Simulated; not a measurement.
# AlCrO3: further runs on a relaxed guess

The task, for AlCrO3: get the carriers' masses and repeat the electronic structure at other levels of theory.

Program: an electronic-structure code. Level of theory: DFT PBE, scalar-relativistic, plane waves, PAW, unless a step names another level. These are calculated values, not measurements.

1 further run of the same task is left out (set aside as unsound or not needed).

### 1 The starting structure

Symmetry: R-3, No. 148, trigonal system. Conventional cell: a = 4.871 Å, b = 4.871 Å, c = 13.564 Å, α = 90.00°, β = 90.00°, γ = 120.00°. Al (site symmetry 3) has 6 O at 1.87 to 1.99 Å as nearest neighbours. Cr (site symmetry 3) has 6 O at 1.99 to 2.02 Å as nearest neighbours. O (site symmetry 1) has 2 Al at 1.87 to 1.99 Å and 2 Cr at 1.99 to 2.02 Å as nearest neighbours.

Coordinates:

```cif
data_structure
_symmetry_space_group_name_H-M 'P 1'
_symmetry_Int_Tables_number 1
_cell_length_a 5.3245
_cell_length_b 5.3245
_cell_length_c 5.3245
_cell_angle_alpha 54.440
_cell_angle_beta 54.440
_cell_angle_gamma 54.440
_cell_volume 92.90
loop_
_atom_site_label
_atom_site_type_symbol
_atom_site_fract_x
_atom_site_fract_y
_atom_site_fract_z
_atom_site_occupancy
Al1 Al 0.35080 0.35080 0.35080 1
Al2 Al 0.64920 0.64920 0.64920 1
Cr1 Cr 0.15339 0.15339 0.15339 1
Cr2 Cr 0.84661 0.84661 0.84661 1
O1 O 0.26197 0.55559 0.94241 1
O2 O 0.55559 0.94241 0.26197 1
O3 O 0.94241 0.26197 0.55559 1
O4 O 0.73803 0.44441 0.05759 1
O5 O 0.44441 0.05759 0.73803 1
O6 O 0.05759 0.73803 0.44441 1
```

The cell was relaxed beforehand at this level, from a generated guess; it is a trial structure. At a tolerance of 0.02 Å it has space group R-3 (No. 148); it has 9.29 Å³/atom, an uncorrected energy of -2.45 eV/atom over the elements and, on its mesh, gap 2.31 eV.

### 2 Seeking the band edges over the whole zone

Input file input.yaml:

```yaml
crystal:
  lattice:
    - [2.4354627988, 1.4061151025, 4.5211943934]
    - [-2.4354627988, 1.4061151025, 4.5211943934]
    - [0.0, -2.812230205, 4.5211943934]
  atoms:
    - { symbol: Al, position: [0.3508019288, 0.3508019288, 0.3508019288] }
    - { symbol: Al, position: [0.6491980673, 0.6491980673, 0.6491980673] }
    - { symbol: Cr, position: [0.1533944118, 0.1533944118, 0.1533944118], spin: -2.52 }
    - { symbol: Cr, position: [0.84660559, 0.84660559, 0.84660559], spin: 2.52 }
    - { symbol: O, position: [0.2619697493, 0.5555939968, 0.9424137365] }
    - { symbol: O, position: [0.5555939968, 0.9424137365, 0.2619697493] }
    - { symbol: O, position: [0.9424137365, 0.2619697493, 0.5555939968] }
    - { symbol: O, position: [0.7380302667, 0.4444060069, 0.0575862459] }
    - { symbol: O, position: [0.4444060069, 0.0575862459, 0.7380302667] }
    - { symbol: O, position: [0.0575862459, 0.7380302667, 0.4444060069] }
basis:
  ecutwfc: 420
kpoints:
  mp_grid: { grid: [6, 6, 6] }
  band_path: { path: [VBM, CBM], npoints: 2 }
hamiltonian:
  xc: pbe
scf:
  occupations: { method: gaussian, width: 0.02 }
output:
  forces: false
  stress: false
  eigenvalues: true
  populations: true
magnetization:
  spin_polarized: true
checkpoint:
  read: start.run
  write: ck
  compress: false
  write_wavefunctions: false
  write_every: 100000
```

Run with:

```sh
$ dft run input.yaml --threads 4 --pin off --max-ram 8192MiB --backend cpu --events-out ev --progress --plain --runs-dir out
```

Standard output, cut to the lines that bear on the results:

```text
[...]
SCF converged after 2 iterations
Magnetization: 0.0000 μB (35.0000 up, 35.0000 down)
Absolute magnetization: 5.9352 μB (∫|ρ↑−ρ↓|, with the PAW one-centre terms)
Spin contamination: 2.8006 ħ² per cell (⟨S²⟩ above its minimum at these occupations)
[...]
Free energy (F): -11244.833914 eV
[...]
E sigma→0 (E₀):  -11244.833914 eV
Fermi energy:    11.689635 eV
[...]
--- Band table (eV; the first three rows and the last of 80) ---
[...]
--- Löwdin populations: 10 sites ---
  site symbol       q [e]    m [muB]
     0     Al      1.7992    -0.0052
     1     Al      1.7992     0.0052
     2     Cr     12.7570    -2.7180
     3     Cr     12.7570     2.7180
     4      O      6.7483     0.0114
     5      O      6.7483     0.0114
     6      O      6.7483     0.0114
     7      O      6.7483    -0.0114
     8      O      6.7483    -0.0114
     9      O      6.7483    -0.0114
  spilling = 0.005681 (of n_electrons = 70.000000)
```

It took 38 s on 4 threads of Intel Xeon at 2.70GHz, shared host; peak memory 0.59 GiB.

start.run is the saved state of the run that this one goes on from.

### 3 Levels beside the edges

Changes to input.yaml since step 2:

```diff
@@ -20,3 +20,2 @@
   mp_grid: { grid: [6, 6, 6] }
-  band_path: { path: [VBM, CBM], npoints: 2 }
 hamiltonian:
@@ -30,2 +29,35 @@
   populations: true
+  eigenstates:
+    kpoints:
+      - [0.25, 0.479167, -0.447917]
+      - [0.257752319, 0.471414681, -0.447917]
+      - [0.242247681, 0.486919319, -0.447917]
+      - [0.254475803, 0.483642803, -0.456868607]
+      - [0.245524197, 0.474691197, -0.438965393]
+      - [0.264391409, 0.493558409, -0.433525591]
+      - [0.235608591, 0.464775591, -0.462308409]
+      - [0.258646588, 0.476850154, -0.454246742]
+      - [0.241353412, 0.481483846, -0.441587258]
+      - [0.26565798, 0.483861545, -0.437740737]
+      - [0.23434202, 0.474472455, -0.458093263]
+      - [0.263341134, 0.492508134, -0.444070479]
+      - [0.236658866, 0.465825866, -0.451763521]
+      - [0.265368793, 0.485584187, -0.444776329]
+      - [0.234631207, 0.472749813, -0.451057671]
+      - [0.1875, 0.385417, -0.447917]
+      - [0.195252319, 0.377664681, -0.447917]
+      - [0.179747681, 0.393169319, -0.447917]
+      - [0.191975803, 0.389892803, -0.456868607]
+      - [0.183024197, 0.380941197, -0.438965393]
+      - [0.201891409, 0.399808409, -0.433525591]
+      - [0.173108591, 0.371025591, -0.462308409]
+      - [0.196146588, 0.383100154, -0.454246742]
+      - [0.178853412, 0.387733846, -0.441587258]
+      - [0.20315798, 0.390111545, -0.437740737]
+      - [0.17184202, 0.380722455, -0.458093263]
+      - [0.200841134, 0.398758134, -0.444070479]
+      - [0.174158866, 0.372075866, -0.451763521]
+      - [0.202868793, 0.391834187, -0.444776329]
+      - [0.172131207, 0.378999813, -0.451057671]
+    e_range: [-3.786958, 3.786958]
 magnetization:
```

Run with:

```sh
$ dft run input.yaml --threads 4 --pin off --max-ram 8192MiB --backend cpu --events-out ev --progress --plain --runs-dir out
```

Standard output:

```text
Warning: checkpoint.read: basis.xc_grid differs: saved 2, current 1 (points along each axis for each point of the dense box; where the key is left out runs that use forces, runs that use the stress, dielectric runs by a finite field, finite-displacement phonons, runs of phonons.displacement_patterns under a GGA or a meta-GGA, phonons by method: dfpt, dielectric runs by the response, runs on support functions, runs on PAW files under a meta-GGA or a hybrid on one, runs at kind: all_electron or under a hybrid on a GGA, runs under a text's formulas of a gradient, and runs on PAW files that evaluate rPW86 or Becke's exchange or LYP's correlation can take a finer level, which can go by the root key accuracy; a number is taken as typed: the saved number, typed, holds this deck to the state's level, where the deck is accepted there); the SCF iterates at this deck's level from the saved density; a trajectory continued from that state goes on on another energy surface; basis.xc_grid: 2, typed and accepted, keeps it on the saved one
Warning: RAYON_NUM_THREADS=4 ignored (pool sized by the plan → 4); use --threads N
Engine: dft, x86_64-unknown-linux-gnu
Pseudopotentials: kind: paw
Pseudopotential: Al, paw, valence charge 3, recommended cutoff 420 eV (normal), Al.paw
Pseudopotential: Cr, paw, valence charge 14, recommended cutoff 420 eV (normal), Cr.paw
Pseudopotential: O, paw, valence charge 6, recommended cutoff 420 eV (normal), O.paw
Functional definition: PBE
  parameter kappa = 0.804
  parameter beta = 0.06672455060314922
  exchange = pbe_x(kappa = kappa, mu = beta*pi^2/3)
  correlation = pbe_c(beta = beta)
Crystal: 10 atoms, lattice volume = 92.898 Å³
Basis set: ecut = 420 eV, 1809 PW (Γ)
Bands: 48, of which v1, the nominal top of the filled ones, is band 35 counted from 1 (34 counted from 0)
Symmetry: 3 space group operations
Space group: R3 (ITA 146), of the structure as read, at distance tolerance 4.5e-5 Å
Magnetic group: BNS 148.19 (UNI 1249), of the structure as read, at distance tolerance 4.5e-5 Å
k-points: 40 of 216 (time reversal used)
Non-local potential: Al, projectors of the file, l = 0: 2, l = 1: 2, l = 2: 1
Non-local potential: Cr, projectors of the file, l = 0: 3, l = 1: 2, l = 2: 3, l = 3: 1
Non-local potential: O, projectors of the file, l = 0: 2, l = 1: 2, l = 2: 1
PAW form: soft (Blöchl's): semilocal exchange-correlation on the pseudo side does not see the compensation charge
PAW one-centre angular grid: Al, 110 points (default); XC on 64 Gauss nodes
PAW one-centre angular grid: Cr, 590 points (default); XC on 64 Gauss nodes
PAW one-centre angular grid: O, 110 points (default); XC on 64 Gauss nodes
Initial density: read from a saved state, or passed on in memory by an earlier SCF of this step, an earlier step, the calling program or the single point that the run made first
Starting moments: Σ|m| = 5.04 μB on 2 of 10 sites; this step starts from the density that it was given
Initial wavefunctions: pseudopotential atomic-orbital guess
Functional: x = pbe(κ = 0.804, μ = 0.2195149727645171), c = pbe(β = 0.06672455060314922)
iter 1 solved again at ethr=3.66e-8 eV; its pass at ethr=3.10e-3 eV (dr2=2.56e-5 eV) is discarded
SCF iter   1: F=—  HF=-11244.833914 eV  |F-HF|=—  |Δ(HF+E_count)|=         —  Δρ=6.13e-7 (↑6.12e-7 ↓6.13e-7)  dr2=4.73e-10  dr2_m=6.71e-11  M=0.000 μB ∫|m|=5.918 μB  β_m=0.30  ethr=3.66e-8  ⟨swp⟩=3.5  Hψ=27056  notcnv=0
eigensolver tolerance schedule: the retry pair's looser diagonalisation over-reported the residual by 54104.92 of it (diagonalisation noise at 1.76 of the residual, at the tolerance the schedule requests for it); recorded, not acted on — ethr = c·dr2/N_el stays at c = 1.0e-1
preconditioner: auto → Resta (q_TF=auto, 2.603 Å⁻¹)  ε∞=5.7  [insulator: Δε(μ)=2.311 eV  Ē_g=13.041 eV  σ=0.020 eV  W_gap=1.00  n_scr=26 (ndim 8)  ℏωp=28.3 eV  f_vac=0.009  D(μ)=0.00/eV (n_scr^D=0)  ε∞_Penn≈5.7]
spin=Collinear: Resta preconditioning applied to the charge; magnetization (m = ρ↑ − ρ↓) channel mixes plain (no charge-response kernel on spin).
SCF iter   2: F=-11244.833914 eV  HF=-11244.833914 eV  |F-HF|=4.53e-10  |Δ(HF+E_count)|=   8.23e-9  Δρ=4.24e-7 (↑4.24e-7 ↓4.23e-7)  dr2=2.52e-10  dr2_m=2.11e-11  M=0.000 μB ∫|m|=5.918 μB  ethr=1.00e-12  ⟨swp⟩=8.0  Hψ=12734  notcnv=0
SCF 1 converged in 2 iterations: F = -11244.833914 eV  dr2 = 2.52e-10
NSCF: frozen V_eff on 30 k-points
SCF converged after 2 iterations
Magnetization: 0.0000 μB (35.0000 up, 35.0000 down)
Absolute magnetization: 5.9352 μB (∫|ρ↑−ρ↓|, with the PAW one-centre terms)
Spin contamination: 2.8006 ħ² per cell (⟨S²⟩ above its minimum at these occupations)
Per-site moments (μB) at R_I (Å): [(0.00020038006425976925, 0.7698406417149799), (-0.0002003787433041587, 0.7698405996768423), (-2.2917964058336713, 0.8207978841560369), (2.2917964129998127, 0.82079789024727), (0.010162735048830059, 0.7698405996768423), (0.010162735048830049, 0.7698405996768423), (0.010162735048830158, 0.7698405996768424), (-0.010162736261762171, 0.7698406417149799), (-0.010162736261761883, 0.7698406417149799), (-0.010162736261761738, 0.7698406417149799)]
Free energy (F): -11244.833914 eV
Harris-Foulkes:  -11244.833914 eV  (|F-HF|=4.53e-10)
Internal energy: -11244.833914 eV  (E = F + TS)
E sigma→0 (E₀):  -11244.833914 eV
Fermi energy:    11.689635 eV
--- Per-component energies (eV) ---
  E_band       = -442.903559
  E_kinetic    = 1794.796790
  E_local      = -5621.006591  (includes V_loc(G=0)·N_el)
  E_nonlocal   = 466.855503
  E_hartree    = 2300.305770
  E_xc         = -804.292151
  E_vxc        = -983.041251  (∫ρ·V_xc dr)
  E_paw        = -4275.967749  (= ΣΔE_a)
  E_vpaw       = -701.134323  (= ΣTr[D̂ρ^β])
  E_aug_tail   = 0.015438  (compensation charges beyond the density's cutoff)
  E_ewald      = -5105.540925
  E_smearing   = -0.000000  (= −TS)
  E_closure    = -0.000000  (closes the sum)
  Σ components = -11244.833914   (vs F -11244.833914, Δ=0.00e0)
--- Band table (eV; the first three rows and the last of 80) ---
  k-point 0 ↑: bands = ["-62.0869", "-59.2504", "-33.4553", "-33.4553", "-33.4174", "-30.6796", "-30.6629", "-30.6629", "-9.6891", "-7.7851", "-7.6025", "-7.6025", "-7.5069", "-7.5069", "2.8940", "3.5398", "4.1585", "4.1585", "4.5484", "4.5484", "4.8559", "6.3224", "6.3224", "6.3642", "6.6278", "6.6278", "6.8086", "7.9770", "7.9770", "8.5254", "8.6231", "8.6231", "10.2957", "10.3395", "10.3395", "13.1757", "13.1757", "13.2847", "13.3470", "13.3470", "14.5149", "14.5149", "15.3369", "18.6822", "20.3877", "21.1024", "21.6827", "21.6827"]
  k-point 1 ↑: bands = ["-62.0869", "-59.2505", "-33.4555", "-33.4552", "-33.4174", "-30.6796", "-30.6633", "-30.6628", "-9.5636", "-7.8390", "-7.7388", "-7.6787", "-7.4840", "-7.4467", "3.0210", "3.4125", "3.9725", "4.2610", "4.5052", "4.5998", "5.3786", "6.0977", "6.3465", "6.3627", "6.5536", "6.9646", "7.1649", "7.7775", "7.8646", "8.1906", "8.4201", "8.5169", "10.2533", "10.2958", "10.3883", "13.0718", "13.1756", "13.2916", "13.3164", "13.3882", "14.4440", "14.5348", "15.9047", "19.1401", "20.0713", "20.6631", "21.0826", "21.4529"]
  k-point 2 ↑: bands = ["-62.0869", "-59.2505", "-33.4558", "-33.4549", "-33.4174", "-30.6797", "-30.6642", "-30.6625", "-9.2148", "-8.1936", "-7.8567", "-7.7137", "-7.4756", "-7.4143", "3.1415", "3.5304", "3.6928", "4.3177", "4.6689", "5.0250", "5.6884", "5.9758", "6.2513", "6.4083", "6.6997", "6.9117", "7.4288", "7.5546", "7.6376", "7.9463", "8.2556", "8.3108", "10.0979", "10.2327", "10.4504", "12.9683", "13.1546", "13.2731", "13.3002", "13.4267", "14.3587", "14.5351", "17.1567", "19.2565", "19.7890", "20.3008", "20.4269", "21.3012"]
  k-point 39 ↓: bands = ["-62.0869", "-59.2504", "-33.4554", "-33.4554", "-33.4176", "-30.6799", "-30.6630", "-30.6630", "-9.0714", "-8.5962", "-7.7371", "-7.7371", "-7.3678", "-7.3678", "3.4220", "4.1646", "4.1646", "4.5543", "4.8539", "4.9585", "4.9585", "5.5504", "6.1639", "6.1639", "6.3767", "6.3767", "6.6904", "7.3903", "8.0675", "8.0675", "8.3297", "8.3297", "10.4080", "10.4080", "10.4557", "12.9592", "12.9592", "13.3460", "13.4858", "13.4858", "14.3490", "14.3490", "17.6431", "17.7582", "20.0040", "21.7896", "22.0122", "22.0122"]
--- Löwdin populations: 10 sites ---
  site symbol       q [e]    m [muB]
     0     Al      1.7992    -0.0052
     1     Al      1.7992     0.0052
     2     Cr     12.7570    -2.7180
     3     Cr     12.7570     2.7180
     4      O      6.7483     0.0114
     5      O      6.7483     0.0114
     6      O      6.7483     0.0114
     7      O      6.7483    -0.0114
     8      O      6.7483    -0.0114
     9      O      6.7483    -0.0114
  spilling = 0.005681 (of n_electrons = 70.000000)
```

Run time: 12 s. Hardware: 4 threads of Intel Xeon at 2.70GHz, shared host; peak memory 0.59 GiB.

The search puts the valence top at k = (0.250, 0.479, -0.448) and the conduction bottom at (0.188, 0.385, -0.448), 2.29 eV apart.

Curvature masses (electron masses; step 0.02 1/Å; n/a where the band is flat or the point is no extremum):

| carrier | band | x | y | z | [110] | [101] | [011] | [111] |
| --- | --- | --- | --- | --- | --- | --- | --- | --- |
| hole | 35 up | 3.94 | 3.41 | 4.14 | 3.31 | 3.96 | 4.37 | 3.83 |
| hole | 35 dn | 3.94 | 3.41 | 4.14 | 3.31 | 3.96 | 4.37 | 3.83 |
| electron | 36 dn | 2.37 | 3.68 | 16.30 | 3.14 | 3.73 | 5.45 | 3.93 |
| electron | 36 up | 2.37 | 3.68 | 16.30 | 3.14 | 3.73 | 5.45 | 3.93 |

(Continued in part 2 of 3.)
